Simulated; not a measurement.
Sb, diamond: geometry optimisation

All numbers below come from DFT, PBEsol, plane waves (420 eV) with PAW, scalar-relativistic. The PAW files were generated under PBE, with cores re-solved for the functional.

k-point mesh 8×8×8, Fermi-Dirac smearing 0.1 eV, no spin polarisation. Cell and atoms relax.

Starting structure:

```yaml
crystal:
  lattice:
    - [0.0, 3.3230904857, 3.3230904857]
    - [3.3230904857, 0.0, 3.3230904857]
    - [3.3230904857, 3.3230904857, 0.0]
  atoms:
    - { symbol: Sb, position: [0.125, 0.125, 0.125] }
    - { symbol: Sb, position: [0.875, 0.875, 0.875] }
hamiltonian:
  xc: pbesol
  pseudopotentials:
    kind: paw
    paw:
      Sb: "pseudopotentials/Sb.paw"
basis:
  ecutwfc: 420
  fft_grid_basis: typed
kpoints:
  mp_grid: { grid: [8, 8, 8], shift: [0, 0, 0] }
magnetization:
  spin_polarized: false
scf:
  occupations: { method: fermi_dirac, width: 0.1 }
relax:
  max_steps: 60
  f_tol: 0.01
  cell: {}
```

**Question.** The pressure at the start is 4.4 GPa. By how much does the volume change?

**Answer.** From 36.70 to 40.70 Å³ per atom, 10.9 %. The final cell has a = 6.880 Å.

**Question.** How much energy does the relaxation gain?

**Answer.** 50.8 meV per atom.

Path of the relaxation (the plane waves are chosen anew near the end, which can shift the energy a little):

```
step  E − E(final) (meV/atom)  V (Å³/atom)  P (GPa)  max force (eV/Å)
   0                    50.78       36.697     4.43             0.000
   1                     7.26       42.329    -1.25             0.000
   2                     0.68       40.943    -0.19             0.000
   3                     0.51       40.704     0.01             0.000
   4                     0.00       40.704     0.00             0.000
```

Cost: the PBEsol relaxation behind this (2 atoms in its input) took 4.3 s of wall time on 2 threads (processor not recorded). The program was a development build.
